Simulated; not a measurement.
KH in the h-MgO-type structure (r2SCAN geometry), in the program:

```
K H
1.0
     4.73699    0.00000    0.00000
    -2.36850    4.10236    0.00000
     0.00000    0.00000    5.62355
K H
2 2
Direct
  0.33333 0.66667 0.25000
  0.66667 0.33333 0.75000
  0.66667 0.33333 0.25000
  0.33333 0.66667 0.75000
```

G0W0@PBE with 411 empty bands, a screening cutoff of 140 eV and a 6×6×2 mesh (PAW, contour deformation) gives 5.718 eV over the mesh points, from a PBE gap of 3.487 eV; it sums over 421 bands with 425 plane waves in the screening and a wave cutoff of 420 eV. No extrapolation in bands, cutoff or mesh was made for G0W0. The calculation is spin-unpolarised, and the structure need not be a phase that has been made.

Q: Estimate the gap with starting point LDA.

A: 5.531 eV (-0.187 eV), from a Kohn-Sham gap of 3.137 eV.

Q: Estimate the gap with starting point HSE06.

A: 6.378 eV (+0.660 eV), from a Kohn-Sham gap of 4.457 eV.

Q: Another run gave a Kohn-Sham gap of 3.717 eV and a G0W0 gap of 5.959 eV, summing over 421 bands with 425 plane waves in the screening and a wave cutoff of 500 eV. What was changed?

A: Starting point r2SCAN, with them a wave cutoff of 500 eV. The Kohn-Sham gap has moved while bands and screening basis stay; the higher wave cutoff is that of a meta-GGA.

Run times: 4 timed runs behind this (inputs of 4 atoms) took 2 to 6.2 min of wall time each, on 2 threads of Intel Xeon 6975P-C (Granite Rapids). Launch command: `dft run input.yaml --threads 2 --pin off --max-ram 3686MiB --backend cpu --events-out ev --progress --plain --runs-dir out`. The hosts were shared with other jobs. The program was a development build.
